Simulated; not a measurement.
All numbers below come from DFT PBE, scalar-relativistic, plane waves, PAW. All cells share a 420 eV cutoff and Γ-centred k meshes spaced about 0.3 Å⁻¹ or finer (0.25 for metals, 2π included). No spin polarisation.

All energies are static (0 K, no zero-point motion).

Compare these two cells of Si2Sn5, each relaxed at this level.

A.

```cif
data_structure
_symmetry_space_group_name_H-M 'P4mm'
_symmetry_Int_Tables_number 99
_cell_length_a 4.5739
_cell_length_b 4.5739
_cell_length_c 10.3201
_cell_angle_alpha 90.000
_cell_angle_beta 90.000
_cell_angle_gamma 90.000
_cell_volume 215.90
loop_
_atom_site_label
_atom_site_type_symbol
_atom_site_symmetry_multiplicity
_atom_site_Wyckoff_symbol
_atom_site_fract_x
_atom_site_fract_y
_atom_site_fract_z
_atom_site_occupancy
Si1 Si 1 b 0.50000 0.50000 0.92047 1
Si2 Si 1 b 0.50000 0.50000 0.56661 1
Sn1 Sn 2 c 0.00000 0.50000 0.10050 1
Sn2 Sn 2 c 0.00000 0.50000 0.72713 1
Sn3 Sn 1 b 0.50000 0.50000 0.30982 1
```

B.

```cif
data_structure
_symmetry_space_group_name_H-M 'R-3m:H'
_symmetry_Int_Tables_number 166
_cell_length_a 6.0993
_cell_length_b 6.0993
_cell_length_c 16.7621
_cell_angle_alpha 90.000
_cell_angle_beta 90.000
_cell_angle_gamma 120.000
_cell_volume 540.03
loop_
_atom_site_label
_atom_site_type_symbol
_atom_site_symmetry_multiplicity
_atom_site_Wyckoff_symbol
_atom_site_fract_x
_atom_site_fract_y
_atom_site_fract_z
_atom_site_occupancy
Si1 Si 3 a 0.00000 0.00000 0.00000 1
Si2 Si 3 b 0.66667 0.33333 0.83333 1
Sn1 Sn 6 c 0.66667 0.33333 0.66985 1
Sn2 Sn 9 d 0.16667 0.33333 0.83333 1
```

Question: Which is lower in energy, and by how much?

Answer: They are level within the accuracy (2 meV/atom apart, with B the lower in these runs). A has space group P4mm (No. 99), 30.8 Å³/atom and no gap on its mesh; B has space group R-3m (No. 166), 25.7 Å³/atom and no gap. Counting Sn atoms around Si (those within 1.25 times the shortest such distance or 1.15 times the sum of covalent radii; a plus sign parts nearer from farther groups; the shortest distance is added where it exceeds 1.18 times the sum of covalent radii; a slash parts the counts of unlike sites), A has Si 5/8 and B has Si 2+6/12 from 3.3 Å. Even the lower one lies +0.39 eV/atom against the reference forms of the elements (uncorrected), so neither is stable at this level. In A, Si on its first site has 8 Sn at 2.95–3.04 Å; Si on its second site is surrounded by 1 Sn at 2.65 Å and 4 Sn at 2.82 Å; Sn on a site of symmetry 2mm is surrounded by 2 Si at 2.95 Å and 6 Sn at 3.15–3.23 Å; 2 more sites not described. In B, Si on its first site has 6 Sn at 3.30 Å and 6 Sn at 3.52 Å; Si on its second site has 2 Sn at 2.74 Å and 6 Sn at 3.05 Å; around Sn on a site of symmetry 3m lie 1 Si at 2.74 Å, 6 Sn at 3.35–3.52 Å and 3 Si at 3.52 Å; 1 more site not described. Both come from trial cells of a structure search, whose lowest cell (I4/mmm, 25.1 Å³/atom) lies 102 meV/atom below the lower of the two.

For metals, differences of a few meV/atom aren't resolved. Cells relaxed within their symmetry can be saddle points. Some candidate types were left out of the draw beforehand, so a known form may be missing.

The near-degeneracy of the two cells hides very different packing: B takes up 25.7 Å³/atom against 30.8 Å³/atom in A. The open cell keeps a few shorter Si–Sn contacts, while the dense one surrounds half of its Si with many distant Sn neighbours. Fewer, stronger contacts and more numerous, weaker ones thus probably offset each other.

Neither arrangement gives Si the four-fold sp³ bonding it prefers, and the long contacts and absent gap suggest delocalised, multicentre bonding. Si and Sn are also isovalent and close in electronegativity, so little charge transfer is available to repay the lost covalent bonding and the size mismatch. The positive energy against the elements fits the known behaviour of the Si–Sn system, which separates rather than forming intermediate compounds. Even the I4/mmm cell, 102 meV/atom lower, stays well above the elements.

The energies give no basis for preferring A or B at zero pressure, but compression should favour B over A because of its smaller volume.

Cost: 3 of the runs behind this (PBE cell relaxation; inputs of 7 atoms) needed 81 s to 4.4 min of wall time each, on one thread of Intel Xeon Platinum 8259CL (Skylake/Cascade Lake). Launch command: `dft run input.yaml --threads 1 --pin off --max-ram 2560MiB --backend cpu --events-out ev --progress --plain --runs-dir out`. The hosts were shared with other jobs. The program was a development build.
